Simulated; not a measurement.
Antifluorite Cu2S, relaxed with r2SCAN, was run in a PAW code under altered settings. All numbers are computed, without spin polarisation but where a row says otherwise.

```yaml
crystal:
  lattice:
    - [0.00000, 2.76458, 2.76458]
    - [2.76458, 0.00000, 2.76458]
    - [2.76458, 2.76458, 0.00000]
  atoms:
    - { symbol: S, position: [0.00000, 0.00000, 0.00000] }
    - { symbol: Cu, position: [0.25000, 0.25000, 0.25000] }
    - { symbol: Cu, position: [0.75000, 0.75000, 0.75000] }
```

The base run's other keys:
```yaml
kpoints:
  mp_grid: { grid: [4, 4, 4] }
hamiltonian:
  xc: hse06
scf:
  occupations: { method: fermi_dirac, width: 0.02 }
  n_extra_bands: 4
```

It takes 25 iterations with 869 plane waves at 420 eV and 8 k points, and leaves a mean stress of +3.40 GPa. The gap over this mesh is 0.387 eV.

Outcomes, with energy and stress as changes against the base:
```csv
setting,outcome,ΔF (meV/atom),Δ mean stress (GPa),gap on the mesh (eV),iterations
"PBE hybrid, exx coeff 0.1, omega 0.2078 1/Å","converged, warned",–,-0.2,none,16
"PBE hybrid, exx coeff 0.3, unscreened",converged,–,0.0,1.504,30
"PBE hybrid, exx coeff 1.5, omega 0.3 1/Å",refused,–,–,–,–
basis.ecutwfc: 600,converged,-7.8,0.0,0.390,26
basis.ecutwfc: 40,refused,–,–,–,–
```
A dash marks a value that wasn't obtained or can't be compared. Stress is positive in compression.

- PBE hybrid, exx coeff 0.1, omega 0.2078 1/Å. That is 10 % exact exchange, screened with ω = 0.2078 1/Å, against HSE06's 25 % screened at 0.208 1/Å. The mean stress moves by -0.2 GPa and the gap on the mesh by -0.387 eV (no gap is left). Totals of different functionals aren't comparable. Warned: filled band counts differ across k points.
- PBE hybrid, exx coeff 0.3, unscreened. That is 30 % exact exchange, at all ranges, against HSE06's 25 % screened at 0.208 1/Å. The mean stress moves by 0.0 GPa and the gap on the mesh by +1.116 eV (to 1.504). Totals of different functionals aren't comparable.
- PBE hybrid, exx coeff 1.5, omega 0.3 1/Å. The program doesn't start. Error: invalid value for `hamiltonian.xc.exx.coeff`: must be finite and in (0, 1]; got 1.5
- basis.ecutwfc: 600. 1411 plane waves in place of 869. The free energy moves by -7.8 meV an atom, the mean stress by 0.0 GPa and the gap on the mesh by +0.003 eV (to 0.390). The base cutoff was converged to that degree.
- basis.ecutwfc: 40. The input is refused before any iteration. Error: inconsistent input (scf.n_extra_bands, basis.ecutwfc, kpoints): n_bands = 26 exceeds the smallest per-k basis n_pw = 18 (k-point 1, counted from 0 among those solved) — raise basis.ecutwfc

The stress of a hybrid is loosely converged in these runs.

Gaps or overlaps of about a tenth of an eV are at the limit of these meshes: between the points read a gap can be smaller or closed.

The meshes of the hybrids are coarse, so their gaps aren't converged to the digits shown.
